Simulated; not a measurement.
# ScAl3N3: competing structures

Theory: DFT PBE, scalar-relativistic, plane waves, PAW. All cells share a 420 eV cutoff and Γ-centred k meshes spaced at most about 0.3 Å⁻¹ (about 0.25 or finer for metals, 2π included). No spin polarisation.

The zero of energy is the elements' standard structures at the same level (N₂ as a molecule); no fitted shifts are applied.

These are static total energies at zero pressure. Larger cells and other orderings weren't all tried, so the list isn't exhaustive. For metals, differences of a few meV/atom aren't resolved. A magnetic state wasn't ruled out in cells without spin, among them P1, Cm at 13.1 Å³/atom, Cm at 13.3 Å³/atom, I4mm, R3m.

Invented guesses were relaxed alike, and ends that match in structure were merged. ΔE counts from the first row. Coordination counts N atoms around Al and Sc (those within 1.25 times the shortest such distance or 1.15 times the sum of covalent radii; a plus sign parts nearer from farther groups; a slash parts the counts of unlike sites).

```tsv
#	reached from	type and space group	atoms	Å³/atom	coordination	ΔE (meV/atom)	gap on mesh (eV)
1	Si3P3Rh type (P1)	P1 (No. 1)	7	13.0	Sc 3, Al 3	0	0.00
2	Zn3SbN3 type (Cm)	Cm (No. 8)	7	13.1	Sc 3, Al 3	4	0.00
3	Ga3Te3As type (Cm)	Cm (No. 8)	7	13.3	Sc 4, Al 2/3	8	0.00
4	random cell	I4mm (No. 107)	7	10.7	Sc 5, Al 4/1+4	105	0.00
5	Tl3AsSe3 type (R3m)	R3m (No. 160)	7	15.5	Sc 3, Al 3	110	0.00
```

The first two are tied within the noise. The first: Space group P1 (No. 1), triclinic, a = 4.439 Å, b = 4.668 Å, c = 5.378 Å, α = 65.0°, β = 66.3°, γ = 88.3°. Sc is surrounded by 3 N at 2.07–2.12 Å and 11 Al at 3.09–3.29 Å; around Al on its first site lie 3 N at 1.92 Å, 7 Al at 2.96–3.30 Å and 4 Sc at 3.09–3.29 Å; Al on its second site is surrounded by 3 N at 1.89–1.94 Å, 6 Al at 2.96–3.21 Å and 3 Sc at 3.11–3.24 Å; Al on its third site has 3 N at 1.91–1.92 Å, 5 Al at 3.05–3.22 Å and 4 Sc at 3.10–3.25 Å; N on its first site is surrounded by 3 Al at 1.91–1.92 Å and 1 Sc at 2.12 Å; 2 more sites not described. Its energy over the elements is −0.92 eV/atom. A negative formation energy is needed for stability but isn't enough: competing phases decide. An observed structure of this formula, if there is one, may be missing.

Space group P1 (No. 1). a = 4.439 Å, b = 4.668 Å, c = 5.378 Å, α = 65.00°, β = 66.26°, γ = 88.25°
```json
{"atom": "Sc", "site": "1a", "symmetry": "1", "x": "0.1470", "y": "0.4102", "z": "0.5908"}
{"atom": "Al", "site": "1a", "symmetry": "1", "x": "0.3767", "y": "0.1393", "z": "0.1216"}
{"atom": "Al", "site": "1a", "symmetry": "1", "x": "0.6078", "y": "0.8945", "z": "0.6078"}
{"atom": "Al", "site": "1a", "symmetry": "1", "x": "0.8756", "y": "0.6771", "z": "0.0982"}
{"atom": "N", "site": "1a", "symmetry": "1", "x": "0.7345", "y": "0.0304", "z": "0.8460"}
{"atom": "N", "site": "1a", "symmetry": "1", "x": "0.9906", "y": "0.8087", "z": "0.3444"}
{"atom": "N", "site": "1a", "symmetry": "1", "x": "0.2534", "y": "0.5253", "z": "0.8912"}
```

The second: Space group Cm (No. 8), monoclinic, a = 6.338 Å, b = 6.539 Å, c = 5.433 Å, β = 125.6°. Around Sc lie 3 N at 2.07–2.12 Å and 12 Al at 3.09–3.27 Å; Al on a site of symmetry m has 3 N at 1.88–1.93 Å, 4 Sc at 3.09–3.27 Å and 8 Al at 3.14–3.21 Å; Al on a site of symmetry 1 has 3 N at 1.91 Å, 4 Sc at 3.11–3.27 Å and 8 Al at 3.14–3.34 Å; around N on a site of symmetry 1 lie 3 Al at 1.91–1.93 Å and 1 Sc at 2.12 Å; 1 more site not described. Counting N atoms around Al and Sc, the first and the second both have Sc 3, Al 3. The first is the arrangement of the second in a distorted form. Cells relaxed within their symmetry can be saddle points.

The three lowest cells lie close together, so the energies favour a family of low-symmetry arrangements rather than one definite ground state. With formal charges of Sc³⁺, Al³⁺ and N³⁻, the formula is short of nitrogen and three electrons are left over. The threefold metal coordination in the two lowest cells, with N bonded to three Al and one Sc, suggests a tetrahedral nitride network with anion sites missing, where the surplus electrons probably occupy metal-derived states. Coordination alone doesn't set the energy: R3m has the same counts but is much more open and lies far higher, while the denser I4mm cell gains Sc–N contacts without becoming competitive.

The zero gaps say little about bonding, since an odd number of electrons per cell can't give a band insulator without spin polarisation. The negative formation energy mainly reflects strong metal–nitrogen bonds, which AlN and ScN also offer. Separation into these nitrides and excess metal is therefore a plausible competitor, and the calculation doesn't establish that the ternary compound would survive it.
